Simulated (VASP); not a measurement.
# ZnSe: GW band gap, scheme by scheme

ZnSe, F-43m (no. 216), 2 atoms in the cell. PBE, GW; PAW potentials Se_GW, Zn_GW (PBE set).

| GW scheme | Iterations | Frequency points | Quasiparticle gap on the mesh (eV) | Gap of the starting point on the mesh (eV) | Quasiparticle gap at the zone centre (eV) | Starting gap at the zone centre (eV) | Correction of the gap between the band edges on the mesh (eV) | Time (s) |
|---|---|---|---|---|---|---|---|---|
| G0W0 low-scaling | 1 | 12 | 2.35 | 1.27 | 2.35 | 1.27 | 1.08 | 696 |
| G0W0 | 1 | 96 | 2.38 | 1.27 | 2.38 | 1.27 | 1.11 | 62 |
| evGW | 4 | 96 | 2.85 | 1.27 | 2.85 | 1.27 | 1.58 | 241 |
| QSGW | 5 | 96 | 3.32 | 1.27 | 3.32 | 1.27 | 2.06 | 612 |

Limits: the gaps are those between levels on the mesh, so a band edge that lies off it isn't seen; rows 3, 4: the gap still moves in the last iteration.

## Input of the first row

INCAR.step1:
```
ALGO = Normal
EDIFF = 1E-8
ENCUT = 400
GGA = PE
ISMEAR = 0
KPAR = 4
LASPH = T
LCHARG = F
LREAL = F
LWAVE = T
NELM = 150
PREC = Accurate
SIGMA = 0.05
```

INCAR.step2, as INCAR.step1 but for:
```
- ALGO = Normal
- NELM = 150
+ ALGO = Exact
+ ISTART = 1
+ LOPTICS = T
+ NBANDS = 216
+ NELM = 1
```

INCAR.step3:
```
ALGO = G0W0R
ENCUT = 400
ENCUTGW = 160
GGA = PE
ISMEAR = 0
ISTART = 1
LASPH = T
LCHARG = F
LFOCKSTD = T
LREAL = F
LWAVE = F
MAXMEM = 1800
NBANDS = 216
NBANDSGW = 13
NOMEGA = 12
PREC = Accurate
PRECFOCK = Fast
SIGMA = 0.05
```

KPOINTS:
```
k-points
0
Gamma
  4 4 4
```

POSCAR:
```
ZnSe
1.0
    0.0000000000      2.8338000000      2.8338000000
    2.8338000000      0.0000000000      2.8338000000
    2.8338000000      2.8338000000      0.0000000000
Se Zn
1 1
Direct
    0.7500000000      0.7500000000      0.7500000000
    0.0000000000      0.0000000000      0.0000000000
```

Commands (each step's output is kept before the next begins):
```
cat potpaw_PBE.64/Se_GW/POTCAR potpaw_PBE.64/Zn_GW/POTCAR > POTCAR
cp INCAR.step1 INCAR
mpirun -np 4 vasp_std > vasp.out
cp INCAR.step2 INCAR
mpirun -np 4 vasp_std > vasp.out
cp INCAR.step3 INCAR
mpirun -np 4 vasp_std > vasp.out
```

Changes of the last row against the first:
```
(step 3)
- ALGO = G0W0R
- NBANDSGW = 13
- NOMEGA = 12
- MAXMEM = 1800
- LFOCKSTD = True
+ ALGO = QPGW
+ NBANDSGW = 19
+ NOMEGA = 96
+ NELMGW = 5
+ OMEGAMAX = 20
+ LOPTICS = True
+ LPEAD = True
+ KPAR = 4
```

VASP 6.6.1 took 696 s on 4 cores (Intel Xeon Platinum 8488C (Sapphire Rapids)), a shared host.
